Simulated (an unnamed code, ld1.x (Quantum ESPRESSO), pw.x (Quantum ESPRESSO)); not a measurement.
## From atom to crystal: TM potential for Pa

| Property | Result |
| --- | --- |
| Element | protactinium (Pa) |
| Generator | ld1.x (Quantum ESPRESSO) 7.5 |
| Type | norm-conserving Troullier–Martins (Kleinman–Bylander form) |
| Functional | PBE |
| Relativity | scalar-relativistic |
| Frozen core | [Rn] |
| Valence charge | 5 |
| Reference configuration | 5f2 6d1 7s2 7p0 |
| Partial waves | 7s (bound): rc 3.90 bohr; 7p (bound, empty): rc 4.20 bohr; 6d (bound): rc 2.85 bohr; 5f (bound): rc 1.80 bohr |
| Local potential | all-electron potential smoothed inside 3.95 bohr (lloc = -1) |
| Core correction | Bessel-smoothed model core inside 0.75 bohr |

Atomic tests: cutoffs needed: 80 Ry and 90 Ry (the cutoffs (Ry, on a coarse ladder) from which the occupation-weighted sum of valence levels, in a spherical-Bessel basis at the reference potential, stays within 10 and 1 mRy of its value at 400 Ry); ghost test: no extra level below or beside the all-electron valence levels (s, p, d, f tested) (spherical-Bessel basis up to 400 Ry, 20 bohr box); configuration tests: 2 of 7 tests not solved or not reliable.

Crystal test: bcc Pa in pw.x 7.5, no spin, 13³ k-points, Fermi–Dirac smearing 0.01 Ry, cutoffs 110/440 Ry. The reference is all-electron LAPW (unnamed code) with the same functional, mesh and smearing; V0 and B0 come from Birch–Murnaghan fits to the pressures at five volumes. Errors are pseudo minus all-electron; Δ is the rms difference of the E(V) curves that follow from these fits, minima aligned, over ±6 % about the mean V0. Mesh and smearing are coarse, so the numbers serve the comparison and aren't converged zero-temperature values; the lattice is a test structure that the element need not adopt.

All-electron: a0 = 3.683 Å (V0 = 24.98 Å³/atom), B0 = 88.9 GPa.

Q: How far does the potential miss the all-electron equation of state?

A: mean pressure error (GPa): -11.73. The pressure does not cross zero within the volumes sampled, so no fit is given. The largest radius (4.20 bohr) exceeds half the bond length (3.02 bohr), so the spheres overlap, which is one possible source of error among others. This is a poor potential for the solid. Atomic configuration tests: 2 of 7 tests not solved or not reliable. The logarithmic derivative shows an extra or strongly shifted pseudo pole above the reference energy (s near 0.60 Ry, p near 1.51 Ry).

```
V (Å³/atom)  P all-electron (GPa)  P pseudo (GPa)
     23.947                  4.08          -10.98
     24.577                  1.51          -11.65
     25.207                 -0.78          -12.29
     25.837                 -2.81          -12.89
     26.467                 -4.60          -13.44
```

Q: At the middle volume, how do free energy and pressure move when the wave cutoff is lowered (ecutrho kept at four times it)?

A:

| cutoff (Ry) | shift of F (meV/atom) | shift of P (GPa) |
| --- | --- | --- |
| 50 | +2144.6 | -43.36 |
| 66 | +301.8 | -11.84 |
| 88 | -1.4 | -0.19 |

Input at the middle volume:

```
&control
  calculation='scf', prefix='x', pseudo_dir='./', outdir='./tmp', tstress=.true., disk_io='none'
/
&system
  ibrav=0, nat=1, ntyp=1, ecutwfc=110, ecutrho=440, nbnd=9,
  occupations='smearing', smearing='fd', degauss=0.01
/
&electrons
  conv_thr=1e-09, mixing_beta=0.4, electron_maxstep=70
/
ATOMIC_SPECIES
Pa 1.0 Pa.UPF
CELL_PARAMETERS angstrom
  -1.84708575 1.84708575 1.84708575
  1.84708575 -1.84708575 1.84708575
  1.84708575 1.84708575 -1.84708575
ATOMIC_POSITIONS crystal
Pa 0.0000 0.0000 0.0000
K_POINTS automatic
13 13 13 0 0 0
```

```bash
pw.x < Pa.scf.in > Pa.scf.out
```

Lines of the output:

```
Message from routine setup:
     using ibrav=0 with symmetry is DISCOURAGED, use correct ibrav instead
     lattice parameter (alat)  =       6.0457  a.u.
     unit-cell volume          =     170.1053 (a.u.)^3
     number of electrons       =         5.00
     number of Kohn-Sham states=            9
     kinetic-energy cutoff     =     110.0000  Ry
     charge density cutoff     =     440.0000  Ry
     scf convergence threshold =      1.0E-09
     Exchange-correlation= PBE
     number of k points=    84  Fermi-Dirac smearing, width (Ry)=  0.0100
     iteration #  1     ecut=   110.00 Ry     beta= 0.40
     total energy              =    -104.25809183 Ry
     estimated scf accuracy    <       0.41365243 Ry
     iteration #  2     ecut=   110.00 Ry     beta= 0.40
     total energy              =    -104.30042523 Ry
     estimated scf accuracy    <       0.01373556 Ry
     iteration #  3     ecut=   110.00 Ry     beta= 0.40
     total energy              =    -104.31165224 Ry
     estimated scf accuracy    <       0.01206511 Ry
     iteration #  4     ecut=   110.00 Ry     beta= 0.40
     total energy              =    -104.31569990 Ry
     estimated scf accuracy    <       0.00730568 Ry
     iteration #  5     ecut=   110.00 Ry     beta= 0.40
     total energy              =    -104.31708572 Ry
     estimated scf accuracy    <       0.00002161 Ry
     iteration #  6     ecut=   110.00 Ry     beta= 0.40
     c_bands:  1 eigenvalues not converged
     c_bands:  1 eigenvalues not converged
     c_bands:  5 eigenvalues not converged
     c_bands:  2 eigenvalues not converged
     total energy              =    -104.31719939 Ry
     estimated scf accuracy    <       0.00002059 Ry
     iteration #  7     ecut=   110.00 Ry     beta= 0.40
     total energy              =    -104.31719699 Ry
     estimated scf accuracy    <       0.00010375 Ry
     iteration #  8     ecut=   110.00 Ry     beta= 0.40
     total energy              =    -104.31721075 Ry
     estimated scf accuracy    <       0.00000245 Ry
     iteration #  9     ecut=   110.00 Ry     beta= 0.40
     total energy              =    -104.31721161 Ry
     estimated scf accuracy    <          5.4E-09 Ry
     iteration # 10     ecut=   110.00 Ry     beta= 0.40
     c_bands:  1 eigenvalues not converged
     total energy              =    -104.31721164 Ry
     estimated scf accuracy    <          6.7E-09 Ry
     iteration # 11     ecut=   110.00 Ry     beta= 0.40
     total energy              =    -104.31721164 Ry
     estimated scf accuracy    <       0.00000002 Ry
     iteration # 12     ecut=   110.00 Ry     beta= 0.40
     the Fermi energy is    10.5322 ev
!    total energy              =    -104.31721164 Ry
     estimated scf accuracy    <          1.3E-11 Ry
     smearing contrib. (-TS)   =      -0.01371006 Ry
     The total energy is F=E-TS. E is the sum of the following terms:
     one-electron contribution =       8.71255280 Ry
     hartree contribution      =       0.12460474 Ry
     xc contribution           =    -100.10797095 Ry
     ewald contribution        =     -13.03268816 Ry
     convergence has been achieved in  12 iterations
          total   stress  (Ry/bohr**3)                   (kbar)     P=     -122.88
     Message from routine punch:
     Nothing written, as per user request (disk_io='none')
```

The run at the middle volume (84 k-points, 12 iterations) took about 47 s on one core of a shared host (Neoverse-V2, 32 threads, 247 GiB, load 19).
